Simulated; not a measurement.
Calculated with an electronic-structure code: LiCoO2, relaxation

Launch command:

```bash
dft run input.yaml --threads 2 --pin off --max-ram 3584MiB --backend cpu --events-out ev --progress --plain --runs-dir out
```

Input:

```yaml
crystal:
  lattice:
    - [2.995589, 0.0, 0.0]
    - [-1.497794, 0.864753, 4.72814]
    - [1.497794, -2.594259, 0.0]
  atoms:
    - { symbol: Co, position: [0.0, 0.0, 0.0], spin: 3, spin_axis: [0.5, -0.86603, 0.0] }
    - { symbol: Li, position: [0.5, 0.5, 0.5] }
    - { symbol: O, position: [0.25, 0.75, 0.25] }
    - { symbol: O, position: [0.75, 0.25, 0.75] }
  symmetry: { tolerance: 0.0003 }
kpoints:
  mp_grid: { grid: [7, 7, 7], shift: [0, 0, 0] }
magnetization:
  noncollinear: true
  spin_orbit: true
scf:
  occupations: { method: fermi_dirac }
  lower_state_search: "off"
hamiltonian:
  pseudopotentials: { kind: paw_fr }
  xc: lda
basis:
  ecutwfc: 420
  fft_grid_basis: typed
relax:
  max_steps: 80
  f_tol: 0.03
output:
  forces: true
  stress: true
  eigenvalues: true
  bader: true
  populations: true
  elf: true
  write_potential: true
  volumetric_format: npy
  dos:
    e_range: [-12, 8]
    de: 0.05
    projected: { site_lists: { Co: [Co], Li: [Li], O: [O] } }
    method: { smearing: { sigma: 0.1, scheme: gaussian } }
checkpoint:
  read: saved_state
```

Origin of the cell: a known structure type with other elements, at an estimated volume, so it need not be a known compound.

The smearing width isn't typed, so it takes its default of 0.1 eV.

The saved state is a converged single point of the same cell.

Steps:

| step | ΔF (meV/atom) | max force component (eV/Å) | SCF iterations | step was |
| --- | --- | --- | --- | --- |
| 1 | 0.0 | 3.172 | 16 | accepted |
| 2 | -164.2 | 1.650 | 8 | accepted |
| 3 | -212.2 | 0.318 | 7 | accepted |
| 4 | -213.8 | 0.013 | 6 | accepted |
| 5 | -213.8 | 0.013 | 4 | accepted |

The starting structure.

Space group R-3m (No. 166); the run's cell has a = 2.996 Å, b = 5.035 Å, c = 2.996 Å, α = 107.31°, β = 60.00°, γ = 107.31°. Shortest distances: Co–O 2.09 Å, Li–O 2.09 Å, O–O 2.93 Å, Co–Li 2.93 Å, Co–Co 3.00 Å, Li–Li 3.00 Å.

The relaxed structure.

Space group R-3m (No. 166); the run's cell has a = 2.996 Å, b = 5.035 Å, c = 2.996 Å, α = 107.31°, β = 60.00°, γ = 107.31°. Shortest distances: Co–O 1.96 Å, Li–O 2.25 Å, O–O 2.54 Å, Co–Li 2.93 Å, Co–Co 3.00 Å, Li–Li 3.00 Å.

```xyz
4
Lattice="2.9956 0.0000 0.0000 -1.4978 0.8648 4.7281 1.4978 -2.5943 0.0000" Properties=species:S:1:pos:R:3 pbc="T T T"
Co    0.0000    0.0000    0.0000
Li    1.4978   -0.8648    2.3641
O     0.0000    0.0000    3.7966
O     2.9956   -1.7295    0.9316
```

| Quantity | Value |
| --- | --- |
| Free energy lowered by | 213.8 meV/atom |
| Final pressure | -24.08 GPa |
| Relaxation steps listed | 5 |

Caveats: a starting moment was lost; the SCF threshold is looser than advised for a stress; the k mesh is coarse if the cell is a metal; the relaxation held the start's symmetry, so the end may be a saddle point; the run holds no moments, so a magnetic state may lie lower.

Time: 290 s of wall time on 2 CPU thread(s) of a shared host, from a saved density.
